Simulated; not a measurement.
Method: DFT PBE, scalar-relativistic, plane waves, PAW. Settings: cutoff 420 eV, Γ-centred meshes spaced at most about 0.3 Å⁻¹ (2π included), Gaussian smearing. No spin polarisation.

All energies are static (0 K, no zero-point motion).

Question: Which of these relaxed structures of AlH7 is the lowest in energy?
1.

```
Al H
1.0
     2.59995    0.00000    0.00000
    -0.25196    6.89319    0.00000
    -0.20540   -3.27356    6.33831
Al H
1 7
Direct
  0.43169 0.55298 0.54811
  0.51791 0.17505 0.92615
  0.62749 0.80124 0.12702
  0.50531 0.90895 0.16770
  0.63965 0.13986 0.82234
  0.93985 0.51325 0.69767
  0.94490 0.71228 0.51693
  0.39320 0.33474 0.33242
```

2.

```
Al H
1.0
     5.63088    0.00000    0.00000
    -2.81544    4.87649    0.00000
     0.00000    0.00000    5.67480
Al H
1 7
Direct
  0.00000 0.00000 0.00000
  0.33333 0.66667 0.56625
  0.33333 0.66667 0.43375
  0.66667 0.33333 0.43375
  0.66667 0.33333 0.56625
  0.28296 0.00000 0.00000
  0.71704 0.71704 0.00000
  0.00000 0.28296 0.00000
```

Answer: 1. The other, cell 2, lies 79 meV/atom higher. Forms: cell 1 P1; cell 2 P-62m. Counting H atoms around Al (those within 1.25 times the shortest such distance or 1.15 times the sum of covalent radii, 1.27 where that leaves under three; a plus sign parts nearer from farther groups): cell 1 has Al 1+4; cell 2 has Al 3. Cell 1 and cell 2 both hold H–H pairs as short as in free H₂ molecules. Origin: cell 1, invented, then shaken at random and relaxed again; cell 2, invented. The lowest form computed isn't among them: it has space group P1 (No. 1), 16.4 Å³/atom and lies 18 meV/atom below the best shown. Even the lowest of the cells shown lies +0.09 eV/atom against the elements.

Weakly bound directions are ill-defined at this level, which has no dispersion term (P1, P-62m), and this can change margins and order among such cells. With hydrogen, zero-point motion can shift such differences by 10 meV/atom or more. Cells relaxed within their symmetry can be saddle points. Some types were kept out of the candidates beforehand, so the set may lack a known form.
